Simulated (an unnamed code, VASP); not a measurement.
# Hf3N2: VASP beside the unnamed code

Contents of INCAR:

```
SYSTEM = Hf3N2
PREC     = Accurate       ! precision mode
ENCUT    = 520            ! plane-wave cutoff, eV
EDIFF    = 1E-7           ! SCF threshold, eV
ISMEAR   = 0              ! smearing method
SIGMA    = 0.1            ! smearing width, eV
LREAL    = .False.        ! projectors in reciprocal space
LASPH    = .True.         ! aspherical terms in the spheres
NELM     = 80             ! most SCF steps
ALGO     = Normal         ! electronic algorithm
ISIF     = 2              ! what is computed and relaxed
LWAVE    = .False.        ! write WAVECAR
LCHARG   = .False.        ! write CHGCAR
GGA      = PE             ! functional
NBANDS   = 28             ! bands
```

Contents of KPOINTS:

```
Automatic mesh
0
Gamma
  4 4 4
  0 0 0
```

The input POSCAR:

```
Hf3N2
1.0
    4.4083299800      0.0000000000      0.0000000000
    0.0000000000      4.4083299800      0.0000000000
    0.0000000000      0.0000000000      4.4083299800
Hf N
3 2
Direct
    0.0000000000      0.5000000000      0.5000000000
    0.5000000000      0.0000000000      0.5000000000
    0.5000000000      0.5000000000      0.0000000000
    0.5000000000      0.5000000000      0.5000000000
    0.0000000000      0.0000000000      0.0000000000
```

Input for the unnamed code:

```yaml
crystal:
  lattice:
    - [4.40832998, 0.0, 0.0]
    - [0.0, 4.40832998, 0.0]
    - [0.0, 0.0, 4.40832998]
  atoms:
    - { symbol: Hf, position: [0.0, 0.5, 0.5] }
    - { symbol: Hf, position: [0.5, 0.0, 0.5] }
    - { symbol: Hf, position: [0.5, 0.5, 0.0] }
    - { symbol: "N", position: [0.5, 0.5, 0.5] }
    - { symbol: "N", position: [0.0, 0.0, 0.0] }
basis:
  ecutwfc: 420
kpoints:
  mp_grid: { grid: [4, 4, 4] }
hamiltonian:
  xc: pbe
scf:
  occupations: { method: gaussian, width: 0.1 }
  lower_state_search: "off"
output:
  forces: true
  stress: true
  eigenvalues: true
```

Alike in both runs: task single point; functional PBE; k mesh 4 × 4 × 4; occupations gaussian, width 0.1 eV; no spin polarisation.

|  | VASP | unnamed code |
| --- | --- | --- |
| version | VASP 6.6.1 | unnamed code |
| potentials or method | VASP PAW PBE potentials, release 64 (Hf_pv, N) | scalar-relativistic, plane waves, PAW |
| plane-wave cutoff (eV) | 520 | 420 |
| valence electrons in the cell | 40 | 88 |

```csv
,VASP,unnamed code,unnamed code less VASP
gap on the k mesh at the Fermi level (eV),none,none,-
pressure (GPa),-7.8,-6.8,+1.04
```

A gap of «none» marks a metal or a gap that the smearing closes. The two sets of potentials don't hold the same shells in valence.

The runs have no spin-orbit coupling, so splittings on Hf are missing.

How long it took:

|  | VASP | unnamed code |
| --- | --- | --- |
| wall time | not given | 3 s |
| run on | 1 core | 1 thread |
| processor | AMD EPYC 7R43 (Zen 3) | Arm Neoverse V1 |
| launch command | `mpirun -np 1 vasp_std > vasp.out` | `dft run input.yaml --threads 1 --pin off --max-ram 2560MiB --backend cpu --events-out ev --progress --plain --runs-dir out` |

Each run was timed once on a shared host, so it is rough. A time includes anything else that the run computed. The unnamed code was a development build. These times show the scale of the cost.
